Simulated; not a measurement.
Levels of theory for MgZnO₂ (ordering on rocksalt)

All numbers come from an electronic-structure code. Values at 0 K without nuclear motion; spin polarisation is off, and the phase may be a hypothetical one.

Structure: MgZnO₂ as one 4-atom ordering (R-3m) on the rocksalt lattice, at its r2SCAN minimum. The symmetry is R-3m (No. 166, trigonal); a = 3.001 Å, c = 14.625 Å in the conventional setting, 9.50 Å³ an atom. Mg has 6 O at 2.10 Å; Zn has 6 O at 2.14 Å; O has 3 Mg at 2.10 Å and 3 Zn at 2.14 Å.

```cif
data_structure
_symmetry_space_group_name_H-M 'R-3m:H'
_symmetry_Int_Tables_number 166
_cell_length_a 3.0007
_cell_length_b 3.0007
_cell_length_c 14.6249
_cell_angle_alpha 90.000
_cell_angle_beta 90.000
_cell_angle_gamma 120.000
_cell_volume 114.04
loop_
_atom_site_label
_atom_site_type_symbol
_atom_site_symmetry_multiplicity
_atom_site_Wyckoff_symbol
_atom_site_fract_x
_atom_site_fract_y
_atom_site_fract_z
_atom_site_occupancy
Mg1 Mg 3 a 0.00000 0.00000 0.00000 1
Zn1 Zn 3 b 0.66667 0.33333 0.83333 1
O1 O 6 c 0.33333 0.66667 0.91892 1
```

Gaps on the r2SCAN cell, each the least over its mesh and the special points:
```
 level    k mesh  gap (eV)      kind  edges  least direct gap (eV)
   PBE  10×10×10      2.68  indirect  T → Γ                   3.00
r2SCAN  10×10×10      3.38  indirect  T → Γ                   3.72
 HSE06     6×6×6      4.47  indirect  T → Γ                   4.84
  PBE0     6×6×6      5.19  indirect  T → Γ                   5.57
```
PBE: smearing of 0.02 eV; the others have fixed occupations.
Wave cutoffs: 420 eV, 500 eV (r2SCAN).

The HSE06 gap is indirect, 4.47 eV (T to Γ), below the direct gap of 4.84 eV at Γ.

r2SCAN covers 39 % of the step from PBE to HSE06, while HSE06 needs about 13 times r2SCAN's cost (on a coarser mesh). All these functionals give a gap of the same kind, indirect.

Wall time of the runs with 4 atoms in the input: PBE band structure, 6.7 s; r2SCAN single point, 13 s; r2SCAN relaxation, 30 s; PBE relaxation, 45 s; PBE0 single point, 2.7 min; HSE06 single point, 2.9 min. They ran on 2 threads of Arm Neoverse N1. Launch command: `dft run input.yaml --threads 2 --pin off --max-ram 2211MiB --backend cpu --events-out ev --progress --plain --runs-dir out`. This isn't a like-for-like benchmark. The hosts were shared, and the program was a development build.
